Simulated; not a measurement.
## 4 guesses for Al2RuN3 and where they end

Computed with an electronic-structure code, DFT PBE, scalar-relativistic, plane waves, PAW. Settings: cutoff 420 eV, Γ-centred meshes spaced at most about 0.3 Å⁻¹, and about 0.25 Å⁻¹ or finer for metals (2π included), Gaussian smearing. Collinear spin in cells that started with moments and kept them past the coarse steps, no spin elsewhere.

Each guess was relaxed in cell and atoms at zero pressure, within the symmetry of its start. All energies are static (0 K, no zero-point motion). Coordination counts N atoms around Al and Ru (those within 1.25 times the shortest such distance or 1.15 times the sum of covalent radii, 1.27 where that leaves under three; the shortest distance is added where it exceeds 1.18 times the sum of covalent radii).

| guess | made from | start group | V start (Å³/atom) | end group | V end (Å³/atom) | coordination at the end | gap on mesh (eV) | largest moment (μB) | E over the lowest end (meV/atom) |
| --- | --- | --- | --- | --- | --- | --- | --- | --- | --- |
| 1 | random cell | P6/mmm | 12.4 | P6/mmm | 15.9 | Al 3, Ru 6 from 3.0 Å | 0 | 2.5 | 1272 |
| 2 | Ta2MnV3 type | R-3m | 12.4 | R-3m | 11.2 | Al 3, Ru 6 | 0 | - | 611 |
| 3 | RbAu3Se2 type | P-3m1 | 13.3 | ? | ? | ? | ? | ? | ? |
| 4 | Hf2CuSb3 type | P-4m2 | 11.6 | P-4m2 | 12.2 | Al 5, Ru 4 | 0 | - | 0 |

Guess 3 as it starts:

```
CELL_PARAMETERS angstrom
4.76067 0.00000 0.00000
-2.38033 4.12286 0.00000
0.00000 0.00000 4.06900
ATOMIC_POSITIONS crystal
Al 0.66667 0.33333 0.32500
Al 0.33333 0.66667 0.67500
Ru 0.00000 0.00000 0.50000
N 0.50000 0.00000 0.00000
N 0.00000 0.50000 0.00000
N 0.50000 0.50000 0.00000
```

Problem. Fill in the missing row: what does this guess relax into, and where does it rank?

Solution. It ends in space group P6/mmm (No. 191), with a = 5.135 Å, c = 2.652 Å, 10.1 Å³/atom and no gap, without spin. It lies 0.78 eV/atom over the lowest end, above guess 2 and below guess 1. Counting N atoms around Al and Ru, this end has Al 6, Ru 12 from 2.9 Å and the lowest (guess 4) has Al 5, Ru 4.

Space group P6/mmm (No. 191). a = 5.135 Å, b = 5.135 Å, c = 2.652 Å, α = 90.00°, β = 90.00°, γ = 120.00°
```csv
atom,site,symmetry,x,y,z
Al,2d,-6m2,0.6667,0.3333,0.5000
Ru,1b,6/mmm,0.0000,0.0000,0.5000
N,3f,mmm,0.5000,0.0000,0.0000
```

The zero of energy is the elements' standard structures at the same level (N₂ as a molecule); no fitted shifts are applied.

Problem. Is the lowest end bound against the elements?

Solution. Yes: its formation energy is −0.31 eV/atom. Whether it is stable depends on the other phases of the system, which aren't compared here.

No dispersion correction is applied, so the spacing and binding between layers, chains or molecules are poorly described (P-4m2), and this can change margins and order among such cells. The magnetic state reached may not be the lowest. Cells relaxed within their symmetry can be saddle points. A lower structure may well exist outside this small set. Some candidate types were left out of the draw beforehand, so a known form may be missing.

Cost: 4 of the runs behind this (PBE cell relaxation; inputs of 6 atoms) needed 33 to 98 s of wall time each, on one thread of Intel Xeon Gold 6455B (Sapphire Rapids). Launch command: `dft run input.yaml --threads 1 --pin off --max-ram 2560MiB --backend cpu --events-out ev --progress --plain --runs-dir out`. The hosts were shared, so the times are rough. The program was a development build.
